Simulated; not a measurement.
## CoP (rocksalt structure)

Method: PBE, scalar-relativistic; collinear spin; PAW, 420 eV, Γ-centred 12×12×12 mesh, 0.05 eV Gaussian smearing; PAW files: the program's generated set soft_2.

```cif
data_structure
_symmetry_space_group_name_H-M 'Fm-3m'
_symmetry_Int_Tables_number 225
_cell_length_a 4.6200
_cell_length_b 4.6200
_cell_length_c 4.6200
_cell_angle_alpha 90.000
_cell_angle_beta 90.000
_cell_angle_gamma 90.000
_cell_volume 98.61
loop_
_atom_site_label
_atom_site_type_symbol
_atom_site_symmetry_multiplicity
_atom_site_Wyckoff_symbol
_atom_site_fract_x
_atom_site_fract_y
_atom_site_fract_z
_atom_site_occupancy
Co1 Co 4 b 0.50000 0.00000 0.00000 1
P1 P 4 a 0.00000 0.00000 0.00000 1
```

The start was a prototype's sites filled with these elements. The Crystallography Open Database lists the compound in space group Pnma, so this is a trial structure.

Magnetic state: non-magnetic, site spin moments none.

The cell above was scaled in volume, its shape and atoms being fixed by the lattice's symmetry. Energies are counted from the cell above.

The cell is relaxed to zero pressure at this level.

| V (Å³/atom) | ΔE (meV/atom) | P from the stress (GPa) |
| --- | --- | --- |
| 11.649 | 22.54 | 11.26 |
| 11.833 | 11.56 | 7.84 |
| 12.080 | 2.76 | 3.70 |
| 12.327 | 0.00 | 0.00 |
| 12.573 | 2.65 | -3.30 |
| 12.820 | 10.11 | -6.25 |
| 13.189 | 29.19 | -10.07 |
| 13.559 | 56.36 | -13.28 |

Problem. Do the energies and the pressures agree? Compare −ΔE/ΔV between neighbouring points (1 meV/Å³ = 0.1602 GPa) with the mean of their pressures.

Solution. 
```
interval (Å³/atom)  −ΔE/ΔV (GPa)  mean P (GPa)
    11.65 to 11.83           9.5           9.6
    11.83 to 12.08           5.7           5.8
    12.08 to 12.33           1.8           1.8
    12.33 to 12.57          -1.7          -1.7
    12.57 to 12.82          -4.9          -4.8
    12.82 to 13.19          -8.3          -8.2
    13.19 to 13.56         -11.8         -11.7
```
They differ by 0.11 GPa at most.

Problem. What do the two routes give for V0, B0 and B0′?

Solution. A third-order Birch–Murnaghan fit of the energies: V0 = 12.32 Å³/atom, B0 = 175 GPa, B0′ = 4.7. A polynomial of P in ln V, with B = −dP/d ln V at P = 0: V0 = 12.33 Å³/atom, B0 = 175 GPa, B0′ = 4.7.

B0·V0 = 175.1 GPa × 12.32 Å³ = 13.47 eV/atom sets the scale: near the minimum ΔE ≈ ½ B0 V0 x², with x = V/V0 − 1, and a pressure of 1.8 GPa squeezes the volume by about 1 %. At the ends of the curve: x = −5.5 % predicts 20.2 meV/atom and the run gives 22.5; x = +10.0 % predicts 67.7 meV/atom and the run gives 56.4. The lopsidedness is anharmonic: atoms resist being pushed together more than being pulled apart. The run is a metal.

Run times: 8 of the runs behind this (inputs of 2 atoms) needed 3.5 to 16 s of wall time each (median 4 s), on 2 threads of Arm Neoverse V1. Launch command: `dft run input.yaml --threads 2 --pin off --max-ram 2662MiB --backend cpu --events-out ev --progress --plain --runs-dir out`. The hosts were shared, so the times are rough. The program was a development build.
